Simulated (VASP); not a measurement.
Wanted: the native input for a VASP 6.6.1 run.

* Task: work function
* Functional: PBEsol
* Potentials or basis: VASP PAW PBE potentials, release 64 (Ta_pv, N)
* Cutoff: 520 eV
* k mesh: 11 × 11 × 1
* Occupations: methfessel-paxton, width 0.1 eV
* Spin: no spin polarisation
* Dipole correction: yes
* Further INCAR settings: ALGO = Normal; EDIFF = 1e-06

The structure of TaN lies in POSCAR:

```
TaN                                     
1.0
    2.9754204700      0.0000000000      0.0000000000
    0.0000000000      2.9754204700      0.0000000000
    0.0000000000      0.0000000000     27.4997168400
  Ta              N             
     4     4
Direct
     0.0000000000000000    1.0000000000000000    0.3789911489688788
     0.5000000000000000    0.5000000000000000    0.4531657584338564
     0.0000000000000000    0.0000000000000000    0.5468342415661440
     0.5000000000000000    0.5000000000000000    0.6210088510311215
     0.5000000000000000    0.5000000000000000    0.3640858139096540
     0.0000000000000000    0.0000000000000000    0.4638393817363729
     0.5000000000000000    0.5000000000000000    0.5361606182636272
     0.0000000000000000    0.0000000000000000    0.6359141860903462
```

The cell was built by a generator and needn't be a form met in nature.

One way to write it, as run:

INCAR

```
SYSTEM = TaN
ALGO = Normal
DIPOL = 0.5 0.5 0.500
EDIFF = 1E-6
ENCUT = 520
GGA = PS
IDIPOL = 3
ISIF = 2
ISMEAR = 1
KPAR = 2
LASPH = .TRUE.
LCHARG = .TRUE.
LDIPOL = .TRUE.
LREAL = .FALSE.
LVACPOTAV = .TRUE.
LVHAR = .TRUE.
LWAVE = .FALSE.
NELM = 60
PREC = Accurate
SIGMA = 0.1
```

KPOINTS

```
k-points
0
G
  11 11 1
  0 0 0
```

Potentials or basis: VASP PAW PBE potentials, release 64 (Ta_pv, N).

Run with:

```sh
$ cat potpaw_PBE.64/Ta_pv/POTCAR potpaw_PBE.64/N/POTCAR > POTCAR
$ mpirun -np 2 vasp_std > vasp.out
```

It gave:

| Item | Value |
| --- | --- |
| Largest force | 0.019 eV/Å |
| Band gap on the k mesh | none (metal or under the smearing width) |
| Work function of the upper face | 3.75 eV |
| Work function of the lower face | 3.75 eV |

Caveat: the PAW data sets were made with another functional, which shifts forces and pressure a little.

It took 3.2 min on 2 MPI ranks on Intel(R) Xeon(R) Platinum 8488C (Sapphire Rapids) (shared host), peak memory 0.42 GiB a rank.
